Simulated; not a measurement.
## Ta3Ge: from a trial structure to a relaxed crystal

These are results of an electronic-structure code, DFT PBE, scalar-relativistic, plane waves, PAW, not measurements. Cutoff 420 eV, Γ-centred k mesh, Gaussian smearing, no spin polarisation in the final step.

The start puts Ta3Ge on the ReO3 structure type (Pm-3m, No. 221), with Ge in place of Re, Ta in place of O, at a guessed volume.

```
Ta Ge
1.0
     4.27126    0.00000    0.00000
     0.00000    4.27126    0.00000
     0.00000    0.00000    4.27126
Ta Ge
3 1
Direct
  0.50000 0.00000 0.00000
  0.00000 0.50000 0.00000
  0.00000 0.00000 0.50000
  0.00000 0.00000 0.00000
```

Cell and atoms relax at zero pressure; the relaxation can't lower the symmetry of the start. After a coarse first stage the cell is made exact in the group found at 0.06 Å.

Energies over the elements count from the elements' standard structures at the same level, with no empirical corrections.

(1) Describe the relaxed structure.

(2) What are its volume, energy, density and gap?

## Answers

(1) It keeps Pm-3m (No. 221). The result has the ReO3 structure. Conventional cell: a = 4.794 Å. Ta is coordinated by 2 Ge at 2.40 Å; Ge is coordinated by 6 Ta at 2.40 Å.

Space group Pm-3m (No. 221). a = 4.794 Å, b = 4.794 Å, c = 4.794 Å, α = 90.00°, β = 90.00°, γ = 90.00°
| atom | site | symmetry | x | y | z |
| --- | --- | --- | --- | --- | --- |
| Ta | 3d | 4/mm.m | 0.5000 | 0.0000 | 0.0000 |
| Ge | 1a | m-3m | 0.0000 | 0.0000 | 0.0000 |

(2) The volume per atom is 27.55 Å³. The density is 9.27 g/cm³, the energy over the elements is 2.10 eV/atom and the gap on the 10×10×10 mesh is 0 eV (a metal).

The final run used a 10×10×10 mesh on its 4-atom cell and 0.10 eV smearing. The k mesh leaves about 4 meV/atom of noise in metals. Spin–orbit coupling is left out. A structure relaxed within its symmetry needn't be a true minimum. The steps took roughly 60 core-seconds in all.

Cost: 3 runs of about 1 core-minutes in all, on Arm Neoverse V1 (shared hosts).